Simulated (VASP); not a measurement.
# Li₂: convergence, self-consistent run

Li₂, molecule in box, 2 atoms in the cell. AM05; PAW potentials Li_sv (PBE set). VASP 6.6.1.

Wanted: energy within 1 meV/atom.

What the run is for: comparing ways to reach the ground state.

POSCAR:
```
Li
1.0
    9.0000000000      0.0000000000      0.0000000000
    0.0000000000      9.0000000000      0.0000000000
    0.0000000000      0.0000000000     12.0000000000
Li
2
Direct
    0.5014444400      0.5023333300      0.3914625000
    0.5014444400      0.5023333300      0.6142041700
```

## Way to the ground state

| Way to the ground state | Energy less reference (meV/atom) | Time (s) |
|---|---|---|
| PBE orbitals, then all bands at once (ALGO All, ISEARCH 1) (time of both runs) | 0.0 | 166 |
| plain run (ALGO Normal) | no result | 528 |
| PBE orbitals, then ALGO Normal (time of both runs) | 0.0 | 120 |
| ALGO Fast | no result | 574 |
| all bands at once from scratch | 0.0 | 163 |
| PBE orbitals, then damped steps (TIME 0.2) (time of both runs) | 0.0 | 156 |
| PBE orbitals, then damped steps (TIME 0.5) (time of both runs) | 0.0 | 182 |
| linear mixing | no result | 565 |

Chosen: PBE orbitals, then all bands at once (ALGO All, ISEARCH 1) (time of both runs); no other choice that stays within half of the tolerance saves 30 % of the time.

## The input

INCAR.step1:
```
ALGO = Normal
EDIFF = 1E-5
EFERMI = MIDGAP
ENCUT = 650
GGA = PE
GGA_COMPAT = False
ISIF = 0
ISMEAR = 0
LASPH = True
LCHARG = True
LREAL = False
LWAVE = True
NELM = 100
NELMDL = -8
PREC = Accurate
SIGMA = 0.03
```

INCAR.step2:
```
ALGO = All
EDIFF = 1E-6
EFERMI = MIDGAP
ENCUT = 650
GGA = AM
GGA_COMPAT = False
ISEARCH = 1
ISIF = 0
ISMEAR = 0
ISTART = 1
LASPH = True
LCHARG = False
LREAL = False
LWAVE = False
NELM = 100
NELMDL = -8
PREC = Accurate
SIGMA = 0.03
```

KPOINTS:
```
k-points
0
Gamma
  1 1 1
```

Commands (each step's output is kept before the next begins):
```
cat potpaw_PBE.64/Li_sv/POTCAR > POTCAR
cp INCAR.step1 INCAR
mpirun -np 1 vasp_gam > vasp.out
cp INCAR.step2 INCAR
mpirun -np 1 vasp_gam > vasp.out
```

The chosen input took VASP 6.6.1 166 s on 1 core (AMD EPYC 7R13 (Zen 3)), a shared host.
